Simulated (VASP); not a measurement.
Input of a VASP 6.6.1 run:

Contents of INCAR:

```
SYSTEM = CeO
ALGO     = Fast           ! electronic algorithm
EDIFF    = 1E-7           ! SCF threshold, eV
ENCUT    = 520            ! plane-wave cutoff, eV
GGA      = PS             ! functional
ISIF     = 2              ! what is computed and relaxed
ISMEAR   = 0              ! smearing method
ISPIN    = 2              ! spin polarisation
LASPH    = .TRUE.         ! aspherical terms in the spheres
LCHARG   = .FALSE.        ! write CHGCAR
LDAU     = .TRUE.         ! DFT+U
LDAUJ    = 0 0          
LDAUL    = 3 -1           ! shell
LDAUPRINT= 1            
LDAUTYPE = 2            
LDAUU    = 5 0            ! U, eV
LMAXMIX  = 6              ! l up to which the mixer works
LORBIT   = 11             ! projections on sites
LREAL    = .FALSE.        ! projectors in reciprocal space
LWAVE    = .FALSE.        ! write WAVECAR
MAGMOM   = 1 0            ! initial moments
NELM     = 100            ! most SCF steps
PREC     = Accurate       ! precision mode
SIGMA    = 0.05           ! smearing width, eV
```

File KPOINTS:

```
k-points
0
G
  7 7 7
  0 0 0
```

File POSCAR:

```
CeO
1.0
    2.8880971600      0.0000000000      0.0000000000
    0.0000000000      2.8880971600      0.0000000000
    0.0000000000      0.0000000000      2.8880971600
Ce O
1 1
Direct
    0.0000000000      0.0000000000      0.0000000000
    0.5000000000      0.5000000000      0.5000000000
```

Potentials or basis: VASP PAW PBE potentials, release 64 (Ce, O).

The run is started by

```bash
$ cat potpaw_PBE.64/Ce/POTCAR potpaw_PBE.64/O/POTCAR > POTCAR
$ mpirun -np 1 vasp_std > vasp.out
```

Question: What does it give for the band gap on the k mesh?

Answer: None (metal or under the smearing width).

Question: What does it give for the pressure?

Answer: 45.2 GPa.

Question: Predict the site moments.

Answer: Ce +0.91; O -0.02 μB.

Question: Predict the net moment.

Answer: 0.94 μB per cell.

Eigenvalues of the final occupation matrices:
```
    site  spin  trace                         eigenvalues
site 1 f     1   0.90  0.01 0.01 0.01 0.04 0.28 0.28 0.28
site 1 f     2   0.15  0.01 0.01 0.01 0.03 0.03 0.03 0.03
```

Caveat: the magnetic or orbital state may not be the lowest; the pressure on the cell as given is tens of GPa; the PAW data sets were made with another functional, which shifts forces and pressure a little; spin-orbit coupling is left out, which moves the levels of the heavy elements. The state reached can hang on the start; a lower one may exist.

Run time: the PBEsol+U single point behind this (2 atoms in its input) took 65 s of wall time on one MPI rank of Intel Xeon Platinum 8488C (Sapphire Rapids). The host was shared with other jobs.
